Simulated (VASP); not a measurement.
# AuBr: screened Coulomb integrals of an active space by constrained RPA: how much room the molecule needs

AuBr, molecule in box, 2 atoms in the cell. PBE, constrained RPA for the effective Coulomb interaction; PAW potentials Br_GW, Au_GW (PBE set).

| Room added around the molecule (Å) | Empty bands asked for | Screened Coulomb integral, mean over all pairs of target states (eV) | Bare Coulomb integral, mean over all pairs (eV) | Time (s) |
|---|---|---|---|---|
| 5 | 72 | 5.87 | 9.09 | 19 |
| 7 | 167 | 6.60 | 8.68 | 34 |
| 9 | 321 | 6.77 | 8.53 | 87 |
| 11 | 550 | 6.80 | 8.46 | 236 |

Limits: rows 2, 3, 4: bands 8 and 9 have equal energies, and equal levels are mixed arbitrarily, so single integrals with them aren't fixed.

## Input of the first row

INCAR.step1:
```
  ALGO = Normal
  EDIFF = 1E-7
  ENCUT = 350
  GGA = PE
  ISMEAR = -1
  LASPH = True
  LCHARG = False
  LWAVE = True
  NELM = 150
  PREC = Accurate
  SIGMA = 0.02
```

INCAR.step2, as INCAR.step1 but for:
```
- NELM = 150
+ LOPTICS = True
+ NBANDS = 81
+ NELM = 40
+ NELMIN = 12
```

INCAR.step3:
```
  ALGO = CRPA
  ENCUT = 350
  ENCUTGW = 80
  GGA = PE
  ISMEAR = -1
  LASPH = True
  LCHARG = False
  LOCALIZED_BASIS = BLOCH
  LWAVE = False
  NBANDS = 88
  NCRPA_BANDS = 8 9 10
  NTARGET_STATES = 8 9 10
  PREC = Accurate
  PRECFOCK = Fast
  SIGMA = 0.02
```

KPOINTS:
```
k-points
0
Gamma
  1 1 1
```

POSCAR:
```
AuBr
1.0
    7.0000000000      0.0000000000      0.0000000000
    0.0000000000      5.7100000000      0.0000000000
    0.0000000000      0.0000000000      6.0100000000
Br Au
1 1
Direct
    0.6429142800      0.4378634000      0.5839018300
    0.3570857200      0.5621366000      0.4160981700
```

Commands (each step's output is kept before the next begins):
```
cat potpaw_PBE.64/Br_GW/POTCAR potpaw_PBE.64/Au_GW/POTCAR > POTCAR
cp INCAR.step1 INCAR
mpirun -np 8 vasp_std > vasp.out
cp INCAR.step2 INCAR
mpirun -np 8 vasp_std > vasp.out
cp INCAR.step3 INCAR
mpirun -np 8 vasp_std > vasp.out
```

VASP 6.6.1 took 19 s on 8 cores (Intel Xeon Platinum 8488C (Sapphire Rapids)), a shared host.
